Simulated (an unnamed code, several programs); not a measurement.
In4AsN3 as one 8-atom ordering (I-42m) on the zincblende lattice, relaxed with r2SCAN in the unnamed code (plane waves, PAW): space group I-42m (No. 121), tetragonal; conventional cell a = 5.310 Å, c = 10.324 Å, 18.20 Å³ an atom. N has 4 In at 2.22 Å; In has 3 N at 2.18–2.22 Å and 1 As at 2.54 Å; N has 4 In at 2.18 Å; As has 4 In at 2.54 Å. The cell was then scaled with its shape and fractional coordinates held, which makes it stiffer than a relaxed compression. These are computed values for a spin-unpolarised cell that may be hypothetical; none is a measurement.

```
V (Å³/atom)  E (meV/atom)
     17.104         25.17
     17.650          5.91
     18.196          0.00
     19.288         20.27
```

Q: Pass a cubic E = c₀ + c₁u + c₂u² + c₃u³, with u = V − 18.059 Å³, through these points.

A: c₀ = 0.34, c₁ = -5.149, c₂ = 19.890, c₃ = -2.0376 (meV and Å³).

Q: Where is the minimum, and what bulk modulus follows?

A: dE/du = 0 at u = +0.132, so V₀ = 18.19 Å³. B = V₀ d²E/dV² = 18.19 × (2c₂ + 6c₃u) = 18.19 × 38.166 = 694 meV/Å³, and 1 meV/Å³ is 0.16022 GPa: 111 GPa. A third-order Birch-Murnaghan fit to all five points gives 18.19 Å³ and 110 GPa.

Q: Predict the energy and the pressure at the withheld volume, 18.742 Å³.

A: With u = +0.683: E ≈ 5.45 meV and P = −dE/dV ≈ -3.07 GPa. The run gives 5.37 meV and, from its stress, -3.05 GPa.

Run times: 5 of the runs behind this (r2SCAN single point; inputs of 8 atoms) took 25 to 27 s of wall time each (median 26 s), on 2 threads of Arm Neoverse V1. Launch command: `dft run input.yaml --threads 2 --pin off --max-ram 3686MiB --backend cpu --events-out ev --progress --plain --runs-dir out`. The hosts were shared, and the unnamed code was a development build.
